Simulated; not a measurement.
## LaSe in the rocksalt structure

Computed with an electronic-structure code (plane waves, PAW, 420 eV cutoff): PBEsol, scalar-relativistic, no spin polarisation, Γ-centred 10×10×10 mesh, 0.05 eV Gaussian smearing; PAW files: the program's generated set soft_2.

```
La Se
1.0
     0.00000    3.00976    3.00976
     3.00976    0.00000    3.00976
     3.00976    3.00976    0.00000
La Se
1 1
Direct
  0.50000 0.50000 0.50000
  0.00000 0.00000 0.00000
```

The start was a prototype's sites filled with these elements; the Crystallography Open Database holds the compound in this structure.

The cell is relaxed to zero pressure at this level.

The cell has space group Fm-3m (read at 0.01 Å). In it the stress is 0.00, 0.00, 0.00, 0.00, 0.00, 0.00 GPa and the largest force component 0.000 eV/Å. Each change below starts from this cell, without further relaxation. Stress is in GPa, positive in compression, in the order xx, yy, zz, yz, xz, xy; energies are counted from the cell above and are free energies with the smearing's entropy, which match forces and stress in a metal.

Task: What happens when atom 1 (La) is moved by 0.20 Å along x?

Result: The energy changes by 133.9 meV per cell, and the force on it along the shift is -1.368 eV/Å (−F/u = 6.84 eV/Å²). Stress: 3.37, 0.03, 0.03, 0.00, 0.00, 0.00.
| atom | Fx (eV/Å) | Fy | Fz |
| --- | --- | --- | --- |
| La1 | -1.368 | 0.000 | 0.000 |
| Se2 | 1.368 | 0.000 | 0.000 |
In a harmonic crystal the energy would rise by −½F·u = ½ × 6.84 × 0.20² eV = 136.8 meV, which matches.

Task: What stress follows from an engineering strain of 1 % in xx, atoms carried along?

Result: -1.86, -0.16, -0.16, 0.00, 0.00, 0.00 GPa; the energy changes by 3.2 meV per cell.
The change of the stress over the strain gives a clamped-atom stiffness of about 186 GPa for this component, a secant value that lies under the elastic constant in tension and over it in compression, by several per cent for each per cent of strain.
In a harmonic crystal the energy would rise by V(½Cε² − σ₀ε), with σ₀ the stress of the unstrained cell, = 3.2 meV, which matches.

No spin–orbit coupling, a notable omission for heavy elements. The cell is a metal with an odd number of electrons, and spin polarisation wasn't tried.

Run times: 3 timed runs behind this (PBEsol single point; inputs of 2 atoms) took 2.7 to 6.4 s of wall time each, on 4 threads of Arm Neoverse N1. Launch command: `dft run input.yaml --threads 4 --pin off --max-ram 4096MiB --backend cpu --events-out ev --progress --plain --runs-dir out`. The hosts were shared with other jobs. The program was a development build.
